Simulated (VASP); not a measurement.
From an unnamed-code input to VASP: GaAs (strained wurtzite)

Unnamed-code input

```yaml
crystal:
  lattice:
    - [4.1541681221, 0.0, 0.0]
    - [-2.0770840611, 3.5976151253, 0.0]
    - [0.0, 0.0, 6.5029932875]
  atoms:
    - { symbol: Ga, position: [0.3333333333, 0.6666666667, -0.0024718183] }
    - { symbol: Ga, position: [0.6666666667, 0.3333333333, 0.4975281817] }
    - { symbol: As, position: [0.3333333333, 0.6666666667, 0.3774718183] }
    - { symbol: As, position: [0.6666666667, 0.3333333333, 0.8774718183] }
kpoints:
  mp_grid: { grid: [12, 12, 4] }
  band_path:
    path:
      - [0.0, 0.0, 0.0]
      - [0.5, 0.0, 0.0]
      - [0.3333333333, 0.3333333333, 0.0]
      - [0.0, 0.0, 0.5]
      - [0.5, 0.0, 0.5]
      - [0.3333333333, 0.3333333333, 0.5]
      - [-0.015625, 0.005208, 0.0]
    npoints: 1
hamiltonian:
  xc: pbe
scf:
  occupations: { method: fermi_dirac, width: 0.02 }
  n_extra_bands: 5
output:
  forces: true
  stress: true
  eigenvalues: true
```

Question: Write VASP inputs for this cell and level of theory.

Answer: 

INCAR

```
ISMEAR = -1
NSW = 0
PREC = Accurate
ENCUT = 520
NELM = 120
GGA = PE
NBANDS = 26
LREAL = .FALSE.
EDIFF = 1E-7
LELF = .TRUE.
SIGMA = 0.02
LCHARG = .TRUE.
ISIF = 2
LASPH = .TRUE.
IBRION = -1
LWAVE = .FALSE.
```

KPOINTS

```
KPOINTS created by Atomic Simulation Environment
0
Gamma
12 12 4
0 0 0
```

KPOINTS_OPT

```
special points
7
Reciprocal
0.0000000000 0.0000000000 0.0000000000 1
0.5000000000 0.0000000000 0.0000000000 1
0.3333333333 0.3333333333 0.0000000000 1
0.0000000000 0.0000000000 0.5000000000 1
0.5000000000 0.0000000000 0.5000000000 1
0.3333333333 0.3333333333 0.5000000000 1
-0.0156250000 0.0052080000 0.0000000000 1
```

POSCAR

```
Ga As
 1.0000000000000000
     4.1541681220826243    0.0000000000288674    0.0000000000000000
    -2.0770840610663122    3.5976151253006141    0.0000000000000000
     0.0000000000000000    0.0000000000000000    6.5029932874999998
 Ga  As
   2   2
Cartesian
 -0.0000000000166666  2.3984100835433653 -0.0160742181105528
  2.0770840610329788  1.1992050417861164  3.2354224256394470
 -0.0000000000166666  2.3984100835433653  2.4546967009230523
  2.0770840610329788  1.1992050417861164  5.7061933446730517
```

VASP ran with the recommended PBE PAW datasets (36 valence electrons in the cell). Other inputs would serve too.

|  | unnamed code | VASP |
| --- | --- | --- |
| gap between bands v and c | 0.04 eV | 0.04 eV |
| least direct gap | 0.08 eV | 0.07 eV |
| pressure | -1.3 GPa | -1.1 GPa |
| largest force | 0.05 eV/Å | 0.05 eV/Å |

Datasets and cutoffs are each program's own. VASP's cell holds 36 valence electrons and the unnamed code's 56. The unnamed code's stress includes a Pulay correction; VASP's doesn't.

Run time: the PBE single point behind this (4 atoms in its input) needed 2.3 min of wall time on one MPI rank of Intel Xeon Platinum 8488C. Command: `mpirun -np 1 vasp_std`. The host was shared, so the time is rough.
